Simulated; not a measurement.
Level of theory: DFT PBE, scalar-relativistic, plane waves, PAW. All cells share a 420 eV cutoff and Γ-centred k meshes spaced at most about 0.3 Å⁻¹ (about 0.25 or finer for metals, 2π included). No spin polarisation.

All energies are static (0 K, no zero-point motion).

Two relaxed structures of Ta5Cu:

A.

```
Ta Cu
1.0
     1.69125   -2.28248    0.00000
     1.69125    2.28248    0.00000
     0.00000    0.00000   27.00230
Ta Cu
10 2
Direct
  0.25000 0.75000 0.19470
  0.75000 0.25000 0.10937
  0.75000 0.25000 0.45632
  0.25000 0.75000 0.36917
  0.75000 0.25000 0.28199
  0.75000 0.25000 0.80530
  0.25000 0.75000 0.89063
  0.25000 0.75000 0.54368
  0.25000 0.75000 0.71801
  0.75000 0.25000 0.63082
  0.25000 0.75000 0.03318
  0.75000 0.25000 0.96682
```

B.

```
Ta Cu
1.0
     1.69941   -2.26781    0.00000
     1.69941    2.26781    0.00000
     0.00000    0.00000   13.50858
Ta Cu
5 1
Direct
  0.50000 0.50000 0.15405
  0.00000 0.00000 0.32469
  0.50000 0.50000 0.50000
  0.50000 0.50000 0.84595
  0.00000 0.00000 0.67531
  0.00000 0.00000 0.00000
```

Task: Which form is favoured at zero pressure, and by what margin per atom?

Result: They are level within the accuracy (3 meV/atom apart, with A the lower in these runs). A has Ta and Cu ordered on bcc sites, space group Cmme (No. 67), 17.4 Å³/atom and no gap on its mesh; B has Ta and Cu ordered on bcc sites, space group Cmmm (No. 65), 17.4 Å³/atom and no gap. Even the lower one lies +0.05 eV/atom against the reference forms of the elements (uncorrected), so neither is stable at this level. In A, Ta on its first site has 8 Ta at 2.84–2.90 Å and 6 Ta at 3.24–3.38 Å; Ta on its second site is surrounded by 2 Cu at 2.66 Å, 6 Ta at 2.84–2.86 Å, 2 Cu at 3.07 Å and 4 Ta at 3.24–3.38 Å; Cu is surrounded by 2 Cu at 2.46 Å, 2 Ta at 2.66 Å, 6 Cu at 2.84–2.90 Å and 2 Ta at 3.07 Å; 3 more sites not described. In B, Ta on a site of symmetry mm2 is surrounded by 2 Cu at 2.69 Å, 6 Ta at 2.83–2.86 Å, 2 Cu at 3.08 Å and 4 Ta at 3.23–3.40 Å; Ta on a second site of symmetry mm2 is surrounded by 8 Ta at 2.83–2.91 Å and 6 Ta at 3.23–3.40 Å; Cu has 4 Ta at 2.69 Å, 4 Cu at 2.83 Å, 4 Ta at 3.08 Å and 2 Cu at 3.40 Å; 1 more site not described. Both come from invented guesses. The lowest form computed isn't among them: it has space group P4/nmm (No. 129), 17.3 Å³/atom and lies 33 meV/atom below the best shown.

For metals, differences of a few meV/atom aren't resolved. These runs have no spin–orbit coupling, which can matter for Ta. Cells relaxed within their symmetry can be saddle points. Some candidate types were left out of the draw beforehand, so a known form may be missing.
